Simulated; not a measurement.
Relaxing iridium (A15)

The calculation used an electronic-structure code, DFT, RPBE, plane waves (420 eV) with PAW, scalar-relativistic. (PAW data from PBE, frozen cores regenerated.)

k-point mesh 5×5×5, Fermi-Dirac smearing 0.1 eV, no spin polarisation. Cell and atoms relax.

Starting structure:

```
CELL_PARAMETERS angstrom
4.83734 0.00000 0.00000
0.00000 4.83734 0.00000
0.00000 0.00000 4.83734
ATOMIC_POSITIONS crystal
Ir 0.00000 0.00000 0.00000
Ir 0.50000 0.50000 0.50000
Ir 0.25000 0.00000 0.50000
Ir 0.75000 0.00000 0.50000
Ir 0.50000 0.25000 0.00000
Ir 0.50000 0.75000 0.00000
Ir 0.00000 0.50000 0.25000
Ir 0.00000 0.50000 0.75000
```

Q: What cell does the relaxation end in?

A: Pm-3n with a = 4.967 Å; 15.32 Å³ per atom against 14.15 at the start (8.3 %).

Q: How much energy does the relaxation gain?

A: 95.8 meV per atom.

Cost: the RPBE relaxation behind this (8 atoms in its input) took 10 s on 4 threads of Arm Neoverse V1, with a peak memory of 0.53 GiB. The host was shared with other jobs. The program was a development build.
